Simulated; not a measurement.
# ScS (rocksalt): exact exchange against the cheap answer (a further series)

An exercise on one series of results from a longer session: the logs are not shown, and one member is left open.

Program: an electronic-structure code. Level of theory: DFT at several levels, plane waves, PAW. These are calculated values, not measurements.

1 further run of the same task is left out (it didn't finish). Runs told in other sessions of the task aren't counted.

## Starting point

The structure is cubic, space group Fm-3m (No. 225). Conventional cell: a = 5.166 Å, b = 5.166 Å, c = 5.166 Å, α = 90.00°, β = 90.00°, γ = 90.00°. Around Sc (site symmetry m-3m) lie 6 S at 2.58 Å. S (site symmetry m-3m) has 6 Sc at 2.58 Å in its first shell of neighbours.

Coordinates:

```cif
data_structure
_symmetry_space_group_name_H-M 'Fm-3m'
_symmetry_Int_Tables_number 225
_cell_length_a 5.1660
_cell_length_b 5.1660
_cell_length_c 5.1660
_cell_angle_alpha 90.000
_cell_angle_beta 90.000
_cell_angle_gamma 90.000
_cell_volume 137.87
loop_
_atom_site_label
_atom_site_type_symbol
_atom_site_symmetry_multiplicity
_atom_site_Wyckoff_symbol
_atom_site_fract_x
_atom_site_fract_y
_atom_site_fract_z
_atom_site_occupancy
Sc1 Sc 4 b 0.50000 0.00000 0.00000 1
S1 S 4 a 0.00000 0.00000 0.00000 1
```

At PBE, an earlier run found 3.24 GPa for this cell of 17.233 Å³/atom (8×8×8 mesh), metallic. The cell is compressed at this level.

All runs below keep this geometry.

Levels to run, all on a 6×6×6 mesh: PBE0 form (fraction 0.5); r²SCAN50; PBE0 form (fraction 0.05). Hardware: 4 threads of Arm Neoverse V1, shared host.

An earlier series ran PBE on this mesh: volume 17.233 Å³/atom, pressure 3.14 GPa, a metal on this mesh.

The first run:

Contents of input.yaml:

```yaml
crystal:
  lattice:
    - [0.0, 2.5830005352, 2.5830005352]
    - [2.5830005352, 0.0, 2.5830005352]
    - [2.5830005352, 2.5830005352, 0.0]
  atoms:
    - { symbol: Sc, position: [0.5, 0.5, 0.5] }
    - { symbol: S, position: [0.0, 0.0, 0.0] }
basis:
  ecutwfc: 420
  ecutrho_ratio: 4
kpoints:
  mp_grid: { grid: [6, 6, 6] }
hamiltonian:
  xc: { exchange: pbe, correlation: pbe, exx: { coeff: 0.5 } }
scf:
  occupations: { method: gaussian, width: 0.05 }
  n_extra_bands: 13
output:
  forces: true
  stress: true
  eigenvalues: true
  populations: true
  dos: { projected: true, de: 0.02 }
```

Command:

```bash
dft run input.yaml --threads 4 --pin off --max-ram 8192MiB --backend cpu --events-out ev --progress --plain --runs-dir out
```

Among the steps run: PBE0 form (fraction 0.5); r²SCAN50; PBE0 form (fraction 0.05).

One table of the session follows, with a row left open; its other results are not shown here.

It belongs to the step «The sweep». 

```
                    level  pressure (GPa)
     PBE (earlier series)             3.1
 PBE0 form (fraction 0.5)               ?
                 r²SCAN50            -0.3
PBE0 form (fraction 0.05)             2.7
```

**Question.** Estimate the row for PBE0 form (fraction 0.5).

As computed: pressure (GPa): -0.9. In the column «pressure (GPa)» it is the lowest.

Caveats from the session: «metal» means no gap on the mesh; bands that overlap can still move apart without opening one. Gaps are over this coarse mesh alone, and total energies of different levels can't be compared. The program warned that the SCF threshold is loose for the stress of this hybrid run. For a metal under a hybrid functional this mesh is coarse. Warnings in the runs' records: filled band counts differ across k points, stress scf threshold loose, stress exchange threshold loose.

Cost: 5 timed runs behind this (inputs of 2 atoms) took 0.42 to 16 s of wall time each (median 9.8 s), on 4 threads of Arm Neoverse V1. Among them: PBE single point (2 runs), 0.42 to 0.47 s each; r2SCAN50 single point, 16 s. Each time covers all that its run computed. The machines were shared with other jobs. The program was a development build.
